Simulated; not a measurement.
Computed with an electronic-structure code, DFT PBE, scalar-relativistic, plane waves, PAW. Settings: cutoff 420 eV, Γ-centred meshes spaced at most about 0.3 Å⁻¹, and about 0.25 Å⁻¹ or finer for metals (2π included), Gaussian smearing. No spin polarisation.

These are static total energies at zero pressure.

Compare these two cells of SnP2, each relaxed at this level.

A. Space group R-3m (No. 166), trigonal, a = 4.117 Å, c = 14.517 Å. Sn has 6 P at 2.74 Å; around P lie 1 P at 2.12 Å and 3 Sn at 2.74 Å.

B. Space group Imma (No. 74), orthorhombic, a = 4.923 Å, b = 7.972 Å, c = 6.420 Å. Sn has 2 P at 2.79 Å, 2 Sn at 2.98 Å, 2 P at 3.03 Å and 4 P at 3.49 Å; P is surrounded by 1 P at 2.26 Å, 2 P at 2.49 Å, 1 Sn at 2.79 Å and 1 Sn at 3.03 Å.

Problem. Which would you expect to be lower, and how large is the difference?

Solution. A is lower, by 174 meV/atom. A has space group R-3m (No. 166), 23.7 Å³/atom and no gap on its mesh; B has space group Imma (No. 74), 21.0 Å³/atom and no gap. Counting P atoms around Sn (those within 1.25 times the shortest such distance or 1.15 times the sum of covalent radii; a plus sign parts nearer from farther groups), A has Sn 6 and B has Sn 4+4. A and B both hold P–P pairs. The lower one is the more open, so pressure narrows the difference. Even the lower one lies +0.10 eV/atom against the reference forms of the elements (uncorrected), so neither is stable at this level. Both come from invented guesses. The lowest form computed isn't among them: it has the marcasite type, space group Pnnm (No. 58), 22.4 Å³/atom and lies 79 meV/atom below the best shown.

Cells relaxed within their symmetry can be saddle points. Some structure types and database cells were kept out of the candidates from the start, so a known form may be missing.
